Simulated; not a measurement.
The numbers come from plane-wave PAW DFT: PBE, no spin polarisation, 420 eV, 6×6×6 Γ-centred k points, fermi-dirac occupations (width 0.0443 eV). Nothing was relaxed.

Computed maps in the lattice plane spanned by a (left to right, 5.37 Å, 16 points from zero) and b (bottom to top, 5.37 Å, 16 points from zero), 90° apart, at height 0.000 along c. The fields are smooth PAW ones with compensation charges, not the true ones near nuclei.

Valence density. Digits on a logarithmic scale: 0 up to 0.03 e/Å³, each further digit a factor of 1.6, 9 from 1.3 e/Å³ up:
```
9997669999966799
9986666999666689
7766655565556667
6666654444456666
6665543323345566
9965432111234569
9995431000134599
9996421000124699
9995431000134599
9965432111234569
6665543323345566
6666654444456666
7766655565556667
9986666999666689
9997669999966799
9997669999966799
```

ELF. Ten even steps from '0' (0.01) to '9' (0.93):
```
6761321464123167
6632431222134236
1125652111256521
2346663212366643
1235653101356532
2112332000233211
6421210000012124
9621100000001126
6421210000012124
2112332000233211
1235653101356532
2346663212366643
1125652111256521
6632431222134236
6761321464123167
2661212696212166
```

Task: The cell is Cu2MoS4. Which atoms lie within 0.2 Å of this plane, and where (fractions of a and b)?

Result: Mo at (0.00, 0.00), Cu at (0.00, 0.50), Cu at (0.50, 0.00). The whole cell:
```
Mo Cu S
1.0
     0.00000    5.37387    0.00000
     5.37387    0.00000    0.00000
     2.68694    2.68694   -4.96925
Mo Cu S
1 2 4
Cartesian
  0.0000 0.0000 0.0000
  2.6869 0.0000 0.0000
  0.0000 2.6869 0.0000
  3.9665 3.9665 -3.7876
  1.2795 4.0944 -1.1817
  6.7813 6.7813 -3.7876
  4.0944 1.2795 -1.1817
```

Origin: a known structure type with other elements, at an estimated volume, so it need not be a known compound. Caveats: atoms or cell far from equilibrium.

The run behind this (7 atoms in its input) took 2.6 min on one thread (processor not recorded). The program was a development build.
